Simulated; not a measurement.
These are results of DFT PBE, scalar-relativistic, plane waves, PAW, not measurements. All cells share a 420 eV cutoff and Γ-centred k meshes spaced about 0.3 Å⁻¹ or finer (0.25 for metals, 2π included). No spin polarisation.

Structures of HfSi3W, relaxed with PBE:

A.

Space group I4mm (No. 107). a = 3.203 Å, b = 3.203 Å, c = 14.928 Å, α = 90.00°, β = 90.00°, γ = 90.00°
| atom | site | symmetry | x | y | z |
| --- | --- | --- | --- | --- | --- |
| Hf | 2a | 4mm | 0.0000 | 0.0000 | 0.0059 |
| Si | 2a | 4mm | 0.0000 | 0.0000 | 0.3812 |
| Si | 2a | 4mm | 0.5000 | 0.5000 | 0.1191 |
| Si | 2a | 4mm | 0.0000 | 0.0000 | 0.2030 |
| W | 2a | 4mm | 0.5000 | 0.5000 | 0.2908 |

B.

Space group I4mm (No. 107). a = 3.438 Å, b = 3.438 Å, c = 13.340 Å, α = 90.00°, β = 90.00°, γ = 90.00°
```json
{"atom": "Hf", "site": "2a", "symmetry": "4mm", "x": "0.5000", "y": "0.5000", "z": "0.1115"}
{"atom": "Si", "site": "2a", "symmetry": "4mm", "x": "0.0000", "y": "0.0000", "z": "0.0123"}
{"atom": "Si", "site": "2a", "symmetry": "4mm", "x": "0.5000", "y": "0.5000", "z": "0.3207"}
{"atom": "Si", "site": "2a", "symmetry": "4mm", "x": "0.0000", "y": "0.0000", "z": "0.4231"}
{"atom": "W", "site": "2a", "symmetry": "4mm", "x": "0.0000", "y": "0.0000", "z": "0.2444"}
```

C.

Space group I-4m2 (No. 119). a = 3.681 Å, b = 3.681 Å, c = 11.475 Å, α = 90.00°, β = 90.00°, γ = 90.00°
| atom | site | symmetry | x | y | z |
| --- | --- | --- | --- | --- | --- |
| Hf | 2a | -4m2 | 0.0000 | 0.0000 | 0.0000 |
| Si | 4e | 2mm. | 0.5000 | 0.5000 | 0.1003 |
| Si | 2c | -4m2 | 0.0000 | 0.5000 | 0.2500 |
| W | 2d | -4m2 | 0.5000 | 0.0000 | 0.2500 |

With PBE the energies per atom relative to A are: B +107 meV, C +94 meV.

Question: Does r2SCAN, as single points on these cells at 500 eV, keep the order?

Answer: The order stays A < C < B.

```json
{"cell": "A", "group": "I4mm", "coarse PBE screen (meV/atom, to 10)": "0", "PBE, fine mesh (meV/atom)": "0", "r2SCAN at the PBE cell (meV/atom)": "0", "r2SCAN pressure (GPa)": "-3.3", "gap PBE (eV)": "0.00", "gap r2SCAN (eV)": "0.00"}
{"cell": "B", "group": "I4mm", "coarse PBE screen (meV/atom, to 10)": "120", "PBE, fine mesh (meV/atom)": "107", "r2SCAN at the PBE cell (meV/atom)": "108", "r2SCAN pressure (GPa)": "-2.6", "gap PBE (eV)": "0.00", "gap r2SCAN (eV)": "0.00"}
{"cell": "C", "group": "I-4m2", "coarse PBE screen (meV/atom, to 10)": "90", "PBE, fine mesh (meV/atom)": "94", "r2SCAN at the PBE cell (meV/atom)": "77", "r2SCAN pressure (GPa)": "-3.5", "gap PBE (eV)": "0.00", "gap r2SCAN (eV)": "0.00"}
```

Energies count from A, gaps are read on the mesh, and pressure is positive in compression.

For metals, differences of a few meV/atom aren't resolved. Spin–orbit coupling, which can matter for Hf and W, is left out. Cells relaxed within their symmetry can be saddle points.

Wall time of the runs, where recorded: r2SCAN single point (3 runs, 5 atoms), 83 s to 1.9 min each on one thread; PBE cell relaxation (3 runs, 5 atoms), 1.8 to 4.8 min each on one thread; PBE phonon run, 18 min on 3 threads. They ran on Intel Xeon Platinum 8259CL (Skylake/Cascade Lake). Launch command of the longest: `dft run input.yaml --threads 3 --pin off --max-ram 7680MiB --backend cpu --events-out ev --progress --plain --runs-dir out`. The times give a sense of scale, and aren't a controlled comparison. The hosts were shared, and the program was a development build.
